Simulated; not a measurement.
Structure: an ordered 4-atom cell of ZnCdSe2 on the zincblende lattice (P-4m2), at its r2SCAN minimum. The symmetry is P-4m2 (No. 115, tetragonal); a = 4.151 Å, c = 5.955 Å in the conventional setting, 25.65 Å³ an atom. Zn is surrounded by 4 Se at 2.47 Å; Se is surrounded by 2 Zn at 2.47 Å and 2 Cd at 2.64 Å; Cd is surrounded by 4 Se at 2.64 Å.

```yaml
crystal:
  lattice:
    - [4.15060, 0.00000, 0.00000]
    - [0.00000, 4.15060, 0.00000]
    - [0.00000, 0.00000, 5.95477]
  atoms:
    - { symbol: Zn, position: [0.00000, 0.00000, 0.00000] }
    - { symbol: Se, position: [0.00000, 0.50000, 0.22620] }
    - { symbol: Cd, position: [0.50000, 0.50000, 0.50000] }
    - { symbol: Se, position: [0.50000, 0.00000, 0.77380] }
```

The questions ask for values computed with an electronic-structure code on this geometry. Non-magnetic throughout. Whether this structure exists isn't addressed.

Given (6×6×4 mesh): With PBE the gap is 0.79 eV and direct, at Γ.

Question: What does r2SCAN give for the gap (6×6×4 mesh)?

Answer: With r2SCAN the gap is 1.30 eV and direct, at Γ. The gap differs by +0.51 eV from PBE's.

Question: What does HSE06 give for the gap (4×4×4 mesh)?

Answer: The HSE06 gap is direct at Γ: 1.81 eV. The gap differs by +1.02 eV from PBE's.

Question: How does the gap change from PBE to PBE0 (4×4×4)?

Answer: With PBE0 the gap is 2.43 eV and direct, at Γ. The gap differs by +1.64 eV from PBE's.

Question: How strongly does the crystal screen a field with clamped ions (r2SCAN)?

Answer: The clamped-ion dielectric constant comes out as 6.52 along x and y, 6.56 along z. Born charges, averaged over directions: Zn +2.12, Se -2.17, Cd +2.22 e.

Question: Going by these computed values, what does each step up buy?

Answer: r2SCAN covers 51 % of the step from PBE to HSE06, while HSE06 needs about 8 times r2SCAN's cost (on a coarser mesh). Among these functionals the gap stays direct.

The meshes of the hybrids are coarse, so their gaps aren't converged to the digits shown.

Cost: 8 timed runs behind this (inputs of 4 atoms) took 23 s to 6.7 min of wall time each (median 96 s), on 2 threads (processor not recorded). Of these: PBE band structure, 23 s; r2SCAN single point, 31 s; PBE relaxation, 45 s; r2SCAN relaxation, 1.9 min; PBE0 single point, 4 min; HSE06 single point, 4 min. Launch command: `dft run input.yaml --threads 2 --pin off --max-ram 2211MiB --backend cpu --events-out ev --progress --plain --runs-dir out`. Each time covers all that its run computed. The program was a development build.
